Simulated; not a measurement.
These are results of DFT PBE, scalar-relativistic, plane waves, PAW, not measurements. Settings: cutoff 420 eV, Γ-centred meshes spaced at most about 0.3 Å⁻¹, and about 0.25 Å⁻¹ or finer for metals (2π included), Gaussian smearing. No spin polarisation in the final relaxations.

All energies are static (0 K, no zero-point motion).

Compare these two cells of GaIr2, each relaxed at this level.

A.

```
Ga Ir
1.0
     0.00000    3.68230    3.68230
     3.68230    0.00000    3.68230
     3.68230    3.68230    0.00000
Ga Ir
2 4
Cartesian
  0.0000 0.0000 0.0000
  1.8412 1.8412 1.8412
  4.6029 4.6029 4.6029
  4.6029 2.7617 2.7617
  2.7617 2.7617 4.6029
  2.7617 4.6029 2.7617
```

B.

```
Ga Ir
1.0
     4.05800    0.00000    0.00000
     0.00000    4.05800    0.00000
     0.00000    0.00000    2.98974
Ga Ir
1 2
Direct
  0.00000 0.00000 0.00000
  0.50000 0.00000 0.50000
  0.00000 0.50000 0.50000
```

**Question.** Which is lower in energy, and by how much?

**Answer.** B is lower, by 21 meV/atom. A has the cubic Laves (C15) type, space group Fd-3m (No. 227), 16.6 Å³/atom and no gap on its mesh; B has space group P4/mmm (No. 123), 16.4 Å³/atom and no gap. Counting all near atoms (those within 1.25 times the shortest distance at each site; a plus sign parts nearer from farther groups), A has Ga 16, Ir 6+6 and B has Ga 8+2, Ir 4+6. Even the lower one lies +0.37 eV/atom against the reference forms of the elements (uncorrected), so neither is stable at this level. Both come from invented guesses. A third cell relaxed alike, in P6/mmm, lies 222 meV/atom below the lower of the two.

These runs have no spin–orbit coupling, which can matter for Ir. Cells relaxed within their symmetry can be saddle points.

Time and hardware: 3 of the runs behind this (PBE cell relaxation; inputs of 3 to 6 atoms) needed 56 to 78 s of wall time each, on one thread of Arm Neoverse V2. Launch command: `dft run input.yaml --threads 1 --pin off --max-ram 2560MiB --backend cpu --events-out ev --progress --plain --runs-dir out`. The hosts were shared, so the times are rough. The program was a development build.
